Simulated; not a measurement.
Computed properties of Cs2AgInCl6 (elpasolite)

All numbers come from a plane-wave code. (Calculated; non-magnetic; the phase may be known or hypothetical.)

Structure: Cs2AgInCl6 in the elpasolite structure, at its r2SCAN minimum. The symmetry is Fm-3m (No. 225, cubic); conventional cell a = 10.518 Å, 29.09 Å³ an atom. Cs has 12 Cl at 3.72 Å; Ag has 6 Cl at 2.72 Å; In has 6 Cl at 2.54 Å; Cl has 1 In at 2.54 Å and 1 Ag at 2.72 Å and 4 Cs at 3.72 Å.

```cif
data_structure
_symmetry_space_group_name_H-M 'Fm-3m'
_symmetry_Int_Tables_number 225
_cell_length_a 10.5177
_cell_length_b 10.5177
_cell_length_c 10.5177
_cell_angle_alpha 90.000
_cell_angle_beta 90.000
_cell_angle_gamma 90.000
_cell_volume 1163.50
loop_
_atom_site_label
_atom_site_type_symbol
_atom_site_symmetry_multiplicity
_atom_site_Wyckoff_symbol
_atom_site_fract_x
_atom_site_fract_y
_atom_site_fract_z
_atom_site_occupancy
Cs1 Cs 8 c 0.25000 0.75000 0.75000 1
Ag1 Ag 4 a 0.00000 0.00000 0.00000 1
In1 In 4 b 0.50000 0.00000 0.00000 1
Cl1 Cl 24 e 0.74134 0.00000 0.00000 1
```

Relaxed lattice by functional, symmetry kept:

| functional | k mesh | a (Å) | volume (Å³/atom) |
| --- | --- | --- | --- |
| PBE | 4×4×4 | 10.663 | 30.31 |
| r2SCAN | 4×4×4 | 10.518 | 29.09 |
| PBEsol | 4×4×4 | 10.384 | 27.99 |
| LDA | 4×4×4 | 10.193 | 26.48 |

On this one geometry the levels give:
```
   level       k mesh  gap (eV)    kind  edges  least direct gap (eV)        rough cost
     LDA        4×4×4      0.78  direct      Γ                   0.78   14 core-seconds
     PBE        4×4×4      1.05  direct      Γ                   1.05   30 core-seconds
 PBE+SOC        4×4×4      1.03  direct      Γ                   1.03  120 core-seconds
  r2SCAN        4×4×4      1.61  direct      Γ                   1.61   29 core-seconds
   HSE06        4×4×4      2.42  direct      Γ                   2.42   14 core-minutes
DDH-PBE0        4×4×4      3.29  direct      Γ                   3.29   20 core-minutes
    PBE0        4×4×4      3.12  direct      Γ                   3.12   15 core-minutes
 LC-ωPBE  4×4×4 alone      7.51  direct      Γ                   7.51    9 core-minutes
```
PBE, PBE+SOC: smearing of 0.02 eV; the others have fixed occupations.
Wave cutoffs: 420 eV, 500 eV (r2SCAN).
A mesh marked alone had no extra points solved.
Costs come from shared machines and give only the order; PBE's includes the band path. The runs had 4 threads of Intel(R) Xeon(R) Platinum 8488C (Sapphire Rapids), on a shared host.

The HSE06 gap is direct at Γ: 2.42 eV. Spin-orbit coupling changes the PBE gap by -0.02 eV, to 1.03 eV.

r2SCAN covers 40 % of the step from PBE to HSE06. For gaps to 0.1 eV, spin-orbit coupling (up to 0.02 eV here) can be left out. All these functionals give a gap of the same kind, direct.

On the PBEsol cell (a = 10.384 Å), with PBEsol: All optical modes at Γ are real, from 35 to 275 cm⁻¹ without the longitudinal term; this says nothing of other wave vectors. The long-range field leaves the highest mode where it is. The electronic dielectric tensor ε∞ is 4.01 in all directions. With the ions relaxed, ε⁰ is 10.0 in all directions. Born charges, averaged over directions: Cs +1.36, Ag +1.32, In +3.63, Cl -1.28 e.

Only the levels marked +SOC include spin-orbit coupling.
